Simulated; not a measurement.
# Ta₅Ti₃: a first pass over candidate cells

These are results of an electronic-structure code, DFT PBE, scalar-relativistic, plane waves, PAW, not measurements. Each cell gets a short relaxation within its symmetry: 420 eV, a coarse mesh through Γ, smearing of 0.2 eV, at most 16 steps to 0.08 eV/Å and 0.8 GPa. No spin polarisation. Energies are free energies per atom, good to about 0.1 eV/atom between metallic cells, end volumes are rough, and groups of ends are read at 0.1 Å.

The candidates are structure types from databases with the species swapped, cells proposed by chemical analogy and random cells on Wyckoff sites, with guessed sizes.

| # | made from | sites | V start (Å³/atom) |
| --- | --- | --- | --- |
| 1 | Li3Mg5 cell (I4/mmm) | Ti 4c, 2b; Ta 8f, 2a | 21.1 |
| 2 | random sites (F-43m) | Ti 4a, 4b, 4c; Ta 16e, 4d | 16.9 |
| 3 | random sites (F-43m) | Ti 4b, 4d, 4a; Ta 4c, 16e | 19.0 |
| 4 | random sites (P6/mmm) | Ti 3g; Ta 1b, 3f, 1a | 18.6 |
| 5 | Yb3Ge5 cell (P-62m) | Ti 3g; Ta 2c, 3f | 17.1 |
| 6 | Fe5Co3 cell (Im-3m) | Ti 6b; Ta 2a, 8c | 15.3 |
| 7 | random sites (I4/mmm) | Ti 4c, 2b; Ta 8h, 2a | 18.6 |
| 8 | random sites (P-62m) | Ti 3f; Ta 3g, 2d | 18.7 |
| 9 | random sites (P4/mmm) | Ti 2e, 1b; Ta 2h, 1a, 1d, 1c | 16.7 |
| 10 | proposed by analogy (P4/mmm) | Ti 2h, 1b; Ta 2g, 2h, 1a | 17.7 |
| 11 | random sites (P6/mmm) | Ti 3f; Ta 4h, 1b | 17.4 |
| 12 | Ti3Al5 cell (P4/mmm) | Ti 1b, 1c, 1d; Ta 4i, 1a | 16.5 |
| 13 | proposed by analogy (Im-3m) | Ti 6b; Ta 8c, 2a | 17.7 |
| 14 | random sites (Pm-3m) | Ti 3c; Ta 3d, 1b, 1a | 18.3 |
| 15 | proposed by analogy (Cmmm) | Ti 2d, 4l; Ta 4k, 4l, 2a | 17.7 |
| 16 | random sites (Pm-3m) | Ti 3d; Ta 3c, 1b, 1a | 18.0 |
| 17 | random sites (R-3m) | Ti 9d; Ta 9e, 6c | 16.5 |
| 18 | proposed by analogy (P4/mmm) | Ti 2h, 1b; Ta 2g, 1a, 2h | 17.7 |
| 19 | Ti3Pd5 cell (P4/mmm) | Ti 2h, 1b; Ta 2g, 2h, 1a | 16.7 |
| 20 | Zn5Pd3 cell (P4/mmm) | Ti 2h, 1d; Ta 2g, 2g, 1c | 15.1 |
| 21 | random sites (P-43m) | Ti 3d; Ta 4e, 1b | 17.6 |
| 22 | random sites (R3m) | Ti 9b; Ta 9b, 3a, 3a | 17.1 |

Problem. Which candidates end lowest after the short relaxation, and how do the others rank?

Solution. The lowest end has space group P4/mmm (No. 123) and 17.9 Å³/atom; only candidate 18 reaches it. The lowest start before relaxing, candidate 18, is that one. 5 other ends lie within 0.1 eV/atom of it, so the top isn't resolved yet.

| # | E start (eV/atom) | E end (eV/atom) | end group | V end (Å³/atom) | finished | same end as |
| --- | --- | --- | --- | --- | --- | --- |
| 18 | 0.00 | 0.00 | P4/mmm | 17.9 | yes | - |
| 15 | 0.02 | 0.01 | Cmmm | 18.0 | yes | - |
| 13 | 0.01 | 0.01 | Im-3m | 17.7 | yes | - |
| 1 | 0.28 | 0.01 | Im-3m | 17.7 | yes | 13 |
| 6 | 0.22 | 0.01 | Im-3m | 17.6 | yes | 13 |
| 19 | 0.16 | 0.03 | P4/mmm | 17.8 | yes | - |
| 10 | 0.04 | 0.03 | P4/mmm | 17.7 | yes | 19 |
| 20 | 0.29 | 0.04 | P4/mmm | 17.7 | yes | - |
| 12 | 0.19 | 0.07 | P4/mmm | 18.1 | yes | - |
| 17 | 3.82 | 0.17 | R-3m | 18.2 | yes | - |
| 8 | 3.16 | 0.34 | P-62m | 18.4 | yes | - |
| 5 | 1.03 | 0.34 | P-62m | 18.5 | yes | 8 |
| 4 | 4.80 | 0.53 | P6/mmm | 19.0 | yes | - |
| 11 | 2.46 | 0.87 | P6/mmm | 20.3 | yes | - |
| 7 | 2.61 | 1.00 | I4/mmm | 19.8 | yes | - |
| 16 | 1.10 | 1.03 | Pm-3m | 19.8 | yes | - |
| 14 | 1.08 | 1.03 | Pm-3m | 19.8 | yes | 16 |
| 22 | 2.31 | 1.08 | R3m | 20.8 | yes | - |
| 9 | 5.67 | 2.35 | P4/mmm | 27.1 | yes | - |
| 21 | 3.52 | 2.55 | P-43m | 26.7 | yes | - |
| 2 | 8.54 | 3.50 | F-43m | 37.1 | yes | - |
| 3 | 5.19 | 3.64 | F-43m | 31.5 | yes | - |

Energies count from the lowest end; groups are read at 0.1 Å. Ends are matched loosely, so a merged end can be a slightly distorted copy, and ends listed apart can be strained forms of one structure.

Spin–orbit coupling, which can matter for Ta, is left out. A magnetic state wasn't ruled out in cells without spin, among them P4/mmm at 17.9 Å³/atom, Cmmm, Im-3m, P4/mmm at 17.8 Å³/atom. Some types were kept out of the candidates beforehand, so the set may lack a known form.

Timing: 22 of the runs behind this (PBE cell relaxation; inputs of 8 atoms) needed 9.9 s to 2.3 min of wall time each (median 48 s), on one thread of Intel Xeon Platinum 8259CL (Skylake/Cascade Lake). Launch command: `dft run input.yaml --threads 1 --pin off --max-ram 2560MiB --backend cpu --events-out ev --progress --plain --runs-dir out`. The hosts were shared with other jobs. The program was a development build.
